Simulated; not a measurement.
**Be2B: zone-centre modes**

Method: DFT PBE, scalar-relativistic, plane waves, PAW. Plane waves to 420 eV; Γ-centred k mesh 20×20×20; Fermi-Dirac smearing of 0.15 eV. No spin polarisation. Phonons by linear response, acoustic sum rule imposed.

Equilibrium structure at this level:
```xyz
3
Lattice="0.0000 2.2852 2.2852 2.2852 0.0000 2.2852 2.2852 2.2852 0.0000" Properties=species:S:1:pos:R:3 pbc="T T T"
Be    1.1426    1.1426    1.1426
Be    3.4278    3.4278    3.4278
B     0.0000    0.0000    0.0000
```

It comes from a database structure that was distorted and then relaxed. In a metal, frequencies depend on the k mesh and the smearing, soft modes most.

Optical modes at Γ:
```json
{"frequency (cm⁻¹)": "487", "degeneracy": "3"}
{"frequency (cm⁻¹)": "687", "degeneracy": "3"}
```

All 6 optical modes at Γ are real: no displacement of atoms at fixed cell lowers the energy to second order. Strains and modes at other wave vectors aren't tested by this run.

The PBE phonon run behind this took 64 s of wall time on one thread of Intel Xeon at 2.5 GHz (Skylake/Cascade Lake), with a peak memory of 0.71 GiB. The host was shared with other jobs. The program was a development build.
